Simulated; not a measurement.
**BaSrLi: from a trial structure to a relaxed crystal**

Computed with DFT PBE, scalar-relativistic, plane waves, PAW. Cutoff 420 eV, Γ-centred k mesh, Gaussian smearing, no spin polarisation in the final step.

The start puts BaSrLi on the sites of a reported KZnP cell (P6_3/mmc, No. 194), with Ba in place of K, Sr in place of Zn, Li in place of P, at a guessed volume.

```xyz
6
Lattice="4.3187 0.0000 0.0000 -2.1593 3.7401 0.0000 0.0000 0.0000 10.7069" Properties=species:S:1:pos:R:3 pbc="T T T"
Ba    0.0000    0.0000    0.0000
Ba    0.0000    0.0000    5.3534
Li    0.0000    2.4934    2.6767
Li    2.1593    1.2467    8.0302
Sr    0.0000    2.4934    8.0302
Sr    2.1593    1.2467    2.6767
```

Steps on the 6×6×2 mesh (6 atoms). 12 of 16 steps are shown, and the free energy counts from the last. Trial steps that were taken back and renewals of the plane-wave basis can be among the rows.

| step | ΔF (meV/atom) | V (Å³/atom) | P (GPa) |
| --- | --- | --- | --- |
| 1 | 788.2 | 28.82 | 11.51 |
| 2 | 550.1 | 32.67 | 7.66 |
| 4 | 278.3 | 40.32 | 2.88 |
| 5 | 213.2 | 44.01 | 1.42 |
| 6 | 179.5 | 47.17 | 0.37 |
| 8 | 145.1 | 46.56 | 0.02 |
| 9 | 129.4 | 45.64 | 0.00 |
| 11 | 97.0 | 43.17 | 0.02 |
| 12 | 87.9 | 41.65 | 0.00 |
| 13 | 32.0 | 41.65 | 1.27 |
| 15 | 0.1 | 47.07 | -0.11 |
| 16 | 0.0 | 47.07 | -0.11 |

A final relaxation ran on a 6×6×6 mesh. The relaxed crystal, P6_3/mmc (No. 194):

```cif
data_structure
_symmetry_space_group_name_H-M 'P6_3/mmc'
_symmetry_Int_Tables_number 194
_cell_length_a 6.3681
_cell_length_b 6.3681
_cell_length_c 8.0253
_cell_angle_alpha 90.000
_cell_angle_beta 90.000
_cell_angle_gamma 120.000
_cell_volume 281.85
loop_
_atom_site_label
_atom_site_type_symbol
_atom_site_symmetry_multiplicity
_atom_site_Wyckoff_symbol
_atom_site_fract_x
_atom_site_fract_y
_atom_site_fract_z
_atom_site_occupancy
Ba1 Ba 2 a 0.00000 0.00000 0.00000 1
Li1 Li 2 c 0.33333 0.66667 0.25000 1
Sr1 Sr 2 d 0.33333 0.66667 0.75000 1
```

```json
{
  "Volume per atom": "46.97 Å³",
  "Density": "2.73 g/cm³",
  "Energy over the elements": "0.07 eV/atom",
  "Gap on the 6×6×6 mesh": "0 eV (a metal)"
}
```

The zero of energy is the elements' standard structures at the same level; no fitted shifts are applied.

The final run used a 6×6×6 mesh on its 6-atom cell and 0.10 eV smearing. For metals, differences of a few meV/atom aren't resolved.

Symmetry constrained the relaxation, so the result can be a saddle point.

Cost: 3 runs of about 2.2 core-minutes in all, on Arm Neoverse V2 (shared hosts).